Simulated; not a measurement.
Notes on Zr$_{2}$Ge$_{2}$Se

```
Ge Zr Se
1.0
     3.78480    0.00151    0.00628
     0.00151    3.80528   -0.00751
     0.01392   -0.01664    8.32282
Ge Zr Se
2 2 1
Cartesian
  3.7851 0.1832 0.3030
  1.9008 1.8457 8.1733
  3.6163 2.0187 2.4091
  1.8673 0.2975 5.9735
  1.9619 3.4520 3.0818
```

Level: BLYP, no spin polarisation; 420 eV; 5×5×2 Γ-centred mesh; fermi-dirac occupations (width 0.1 eV); the program, fixed geometry.

**Stress.** The pressure is 2.8 GPa (compression positive), so with the atoms held at these fractions the cell would first expand; the forces are large, so a full relaxation may end otherwise. The principal stresses -7.0, 1.1, 14.3 GPa differ, so its shape would change too.
**Electronic structure.** It is a metal, with about 2.4 states/eV a cell as the mean within 0.25 eV of the Fermi level, mostly Zr d (75 %).
**Formation energy.** -0.09 eV an atom against the elements' usual phases (free molecules for gases, crystals otherwise, with no correction for O₂ or N₂), so it is bound against them; other compounds may still compete. Relaxing would lower it.
**Forces.** The largest is on Se5: 6.36 eV/Å, components (-3.44, 4.36, 3.11). It makes 164° with the line to a nearest neighbour, Zr3 at 2.29 Å, pointing away from it.

Origin: a cell with a point defect, so it need not be a known compound. Caveats: many states at the Fermi level without spin polarisation, so a magnetic state may lie lower; the k mesh is coarse if the cell is a metal; atoms or cell far from equilibrium; forces of this functional can be a tenth off on these datasets.

Run time: the run behind this (5 atoms in its input) took 17 s of wall time on 2 threads (processor not recorded). The program was a development build.
